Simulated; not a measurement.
This is a field-response calculation (clamped ions) with the program on CaTiO₃ built on the cubic perovskite prototype; the level of theory is r2SCAN. The cell was relaxed with r2SCAN and then strained (uniaxial +1.0 % along z, other directions held), with the atoms relaxed again with r2SCAN; k points keep the names of the unstrained zone.

```yaml
crystal:
  lattice:
    - [3.8520182937, 0.0, 0.0]
    - [0.0, 3.8520182937, 0.0]
    - [0.0, 0.0, 3.8905384766]
  atoms:
    - { symbol: Ca, position: [0.0, 0.0, 0.0] }
    - { symbol: Ti, position: [0.5, 0.5, 0.5] }
    - { symbol: O, position: [0.5, 0.5, 0.0] }
    - { symbol: O, position: [0.5, 0.0, 0.5] }
    - { symbol: O, position: [0.0, 0.5, 0.5] }
kpoints:
  mp_grid: { grid: [6, 6, 6] }
hamiltonian:
  xc: r2scan
scf:
  occupations: { method: fixed }
dielectric: {}
```

In the abridged output below, numbers in square brackets stand for lines, or ends of lines, that were taken out.
```
Functional definition: r2SCAN
  parameter k0 = 0.174
  parameter k1 = 0.065
  parameter a1 = 4.9479
  exchange = r2scan_x(k0 = k0, k1 = k1, a1 = a1)
  correlation = r2scan_c
Crystal: 5 atoms, lattice volume = 57.728 Å³
Basis set: ecut = 500 eV, 1427 PW (Γ)
Bands: 25, of which v1, the nominal top of the filled ones, is band 20 counted from 1 (19 counted from 0)
[1]
SCF converged after 10 iterations
Free energy (F): -6040.907045 eV
Fermi energy:    9.010106 eV
--- Dielectric response (ions clamped): 3 representative field directions + reference, inside a basis on a mesh of 512 k-points ---
  ε∞ (high-frequency dielectric tensor):
[2]
  Born effective charges Z* (e; rows j = field, columns β = displacement):
    site 0:
[3]
    site 1:
[4]
    site 2:
[5]
    site 3:
[6]
    site 4:
[7]
  ε∞ is read to err by 1.8e-2, Z* by 2.9e-2 e
```

Q: What stood in the gaps? They hold the Born charges, ε∞ (with the ionic part, where printed), the symmetry found.

A:
```
[1]
Symmetry: 16 space group operations
[2]
        5.614053     0.000000     0.000000
        0.000000     5.614053     0.000000
        0.000000     0.000000     5.557833
[3]
         2.53376    0.00000    0.00000
         0.00000    2.53376    0.00000
         0.00000    0.00000    2.53325
[4]
         7.14331    0.00000    0.00000
         0.00000    7.14331    0.00000
         0.00000    0.00000    6.95871
[5]
        -1.98056    0.00000    0.00000
         0.00000   -1.98056    0.00000
         0.00000    0.00000   -5.57114
[6]
        -1.96026    0.00000    0.00000
         0.00000   -5.73625    0.00000
         0.00000    0.00000   -1.96041
[7]
        -5.73625    0.00000    0.00000
         0.00000   -1.96026    0.00000
         0.00000    0.00000   -1.96041
```

ε∞: 5.61 along x and y, 5.56 along z. Born charges, averaged over directions: Ca +2.53, Ti +7.08, O -3.22 to -3.18 e. The program notes that the ground state's band table doesn't vouch for all the bands that the response reads.

Q: It ran on 1 × NVIDIA H100 80GB HBM3 with 2 threads of AMD EPYC 7R13 Processor (Zen 3), on a shared host, load about 0.7 per core. About how long did it take, and how much host memory at the peak?

A: About 45 s, with a peak of 1.9 GiB.

These are computed values for a spin-unpolarised cell that may be hypothetical; none is a measurement.
